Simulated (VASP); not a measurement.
# BN: relaxed cell and band gap, by functional

BN, F-43m (no. 216), 2 atoms in the cell.

| Functional | Volume (Å³/atom) | Change from the starting volume (fraction) | Gap, path and mesh (eV) |
|---|---|---|---|
| rev-vdW-DF2 | 5.92 | -0.007 | 4.51 |
| vdW-DF-cx | 5.92 | -0.006 | 4.41 |
| vdW-DF3-opt1 | 5.87 | -0.014 | 4.51 |
| vdW-DF3-opt2 | 5.90 | -0.010 | 4.51 |

## Input of the first row

INCAR.step1:
```
AGGAC = 0.0 ; ALGO = Normal
EDIFF = 1E-7 ; EDIFFG = -0.002
ENCUT = 600 ; GGA = MK
GGA_COMPAT = F ; IBRION = 2
ISIF = 3 ; ISMEAR = 0
KPAR = 4 ; LASPH = T
LCHARG = F ; LREAL = F
LUSE_VDW = T ; LWAVE = F
NELM = 150 ; NSW = 60
PARAM1 = 0.1234568 ; PARAM2 = 0.7114
PREC = Accurate ; SIGMA = 0.02
ZAB_VDW = -1.8867
```

INCAR.step2, as INCAR.step1 but for:
```
- NSW = 60
+ NSW = 40
```

INCAR.step3, as INCAR.step2 but for:
```
- EDIFFG = -0.002
- IBRION = 2
- ISIF = 3
- NSW = 40
+ ISIF = 2
+ NBANDS = 11
```

KPOINTS:
```
k-points
0
Gamma
  8 8 8
```

KPOINTS_OPT:
```
path GXWKGLUWLK,UX
8
line-mode
reciprocal
 0.0000000000  0.0000000000  0.0000000000  G
 0.5000000000  0.0000000000  0.5000000000  X

 0.5000000000  0.0000000000  0.5000000000  X
 0.5000000000  0.2500000000  0.7500000000  W

 0.5000000000  0.2500000000  0.7500000000  W
 0.3750000000  0.3750000000  0.7500000000  K

 0.3750000000  0.3750000000  0.7500000000  K
 0.0000000000  0.0000000000  0.0000000000  G

 0.0000000000  0.0000000000  0.0000000000  G
 0.5000000000  0.5000000000  0.5000000000  L

 0.5000000000  0.5000000000  0.5000000000  L
 0.6250000000  0.2500000000  0.6250000000  U

 0.6250000000  0.2500000000  0.6250000000  U
 0.5000000000  0.2500000000  0.7500000000  W

 0.5000000000  0.2500000000  0.7500000000  W
 0.5000000000  0.5000000000  0.5000000000  L

 0.5000000000  0.5000000000  0.5000000000  L
 0.3750000000  0.3750000000  0.7500000000  K

 0.6250000000  0.2500000000  0.6250000000  U
 0.5000000000  0.0000000000  0.5000000000  X
```

POSCAR.step1:
```
BN
1.0
    0.0000000000      1.8130010000      1.8130010000
    1.8130010000      0.0000000000      1.8130010000
    1.8130010000      1.8130010000      0.0000000000
N B
1 1
Direct
    0.2500000000      0.2500000000      0.2500000000
    0.0000000000      0.0000000000      0.0000000000
```

Commands (each step's output is kept before the next begins):
```
cat potpaw_PBE.64/N/POTCAR potpaw_PBE.64/B/POTCAR > POTCAR
cp INCAR.step1 INCAR
cp POSCAR.step1 POSCAR
mpirun -np 4 vasp_std > vasp.out
cp CONTCAR POSCAR
rm WAVECAR CHG
cp INCAR.step2 INCAR
mpirun -np 4 vasp_std > vasp.out
cp CONTCAR POSCAR
rm WAVECAR CHG
cp INCAR.step3 INCAR
mpirun -np 4 vasp_std > vasp.out
```

Changes of the last row against the first:
```
(all steps)
- PARAM2 = 0.7114
+ PARAM2 = 0.58
+ IVDW_NL = 4
```

VASP 6.6.1 took 86 s on 4 cores (Intel Xeon Platinum 8259CL @ 2.50GHz (Skylake/Cascade Lake)), a shared host.
